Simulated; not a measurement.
# AlGaP2: a single-point run

Aim: a sound single-point run of AlGaP2. The structure is shown as the input types it. The cell is built on a prototype (ordering on zincblende) and needn't be the phase found in nature.

Computed with an electronic-structure code (density functional or hybrid calculation with the settings of its input, plane waves (as first typed), unless a step's input says otherwise).

2 further runs of the same task are left out: 2 that didn't finish.

**1. The system as given**

It takes space group P-4m2 (No. 115, tetragonal). The conventional cell has a = 3.868 Å, b = 3.868 Å, c = 5.459 Å, α = 90.00°, β = 90.00°, γ = 90.00°. Al (site symmetry -4m2) is surrounded by 4 P at 2.37 Å. P (site symmetry 2mm) is surrounded by 2 Al at 2.37 Å and 2 Ga at 2.37 Å. Around Ga (site symmetry -4m2) lie 4 P at 2.37 Å.

Coordinates:

```cif
data_structure
_symmetry_space_group_name_H-M 'P-4m2'
_symmetry_Int_Tables_number 115
_cell_length_a 3.8679
_cell_length_b 3.8679
_cell_length_c 5.4587
_cell_angle_alpha 90.000
_cell_angle_beta 90.000
_cell_angle_gamma 90.000
_cell_volume 81.67
loop_
_atom_site_label
_atom_site_type_symbol
_atom_site_symmetry_multiplicity
_atom_site_Wyckoff_symbol
_atom_site_fract_x
_atom_site_fract_y
_atom_site_fract_z
_atom_site_occupancy
Al1 Al 1 a 0.00000 0.00000 0.00000 1
P1 P 2 g 0.00000 0.50000 0.24981 1
Ga1 Ga 1 c 0.50000 0.50000 0.50000 1
```

**2. The run**

Contents of input.yaml:

```yaml
crystal:
  lattice:
    - [3.8678918866, 0.0, 0.0]
    - [0.0, 3.8678918866, 0.0]
    - [0.0, 0.0, 5.4586812611]
  atoms:
    - { symbol: Al, position: [0.0, 0.0, 0.0] }
    - { symbol: P, position: [0.0, 0.5, 0.2498138054] }
    - { symbol: Ga, position: [0.5, 0.5, 0.5] }
    - { symbol: P, position: [0.5, 0.0, 0.7501861946] }
kpoints:
  mp_grid: { grid: [2, 4, 6] }
hamiltonian:
  xc: pbe
scf:
  occupations: { method: fixed }
  n_extra_bands: 5
output:
  forces: true
  stress: true
  eigenvalues: true
```

Started as:

```bash
dft run input.yaml --threads 4 --pin off --max-ram 3686MiB --backend cpu --events-out ev --progress --plain --runs-dir out
```

What happens when this is run?

The run converged and reported no error, with warnings (symmetry narrowed by mesh). Its log warns: «crystal.symmetry: narrowed to the stabiliser of the k-point mesh — unitary ops 8 → 4; excluded 4 operations that carry a point of the 2×4×6 mesh (shift [0, 0 ...»

In the input, kpoints.mp_grid.grid is [2, 4, 6]. The mesh doesn't respect the lattice's symmetry: fewer operations survive, and spurious anisotropy appears.

The test: set kpoints.mp_grid.grid to [4, 4, 4].

Timing: of two timed runs behind this (inputs of 4 atoms), the shorter took 1.6 s of wall time and the longer 2 s, on 4 threads of Arm Neoverse N1. Among them: PBE single point, 1.6 s. The hosts were shared with other jobs. The program was a development build.
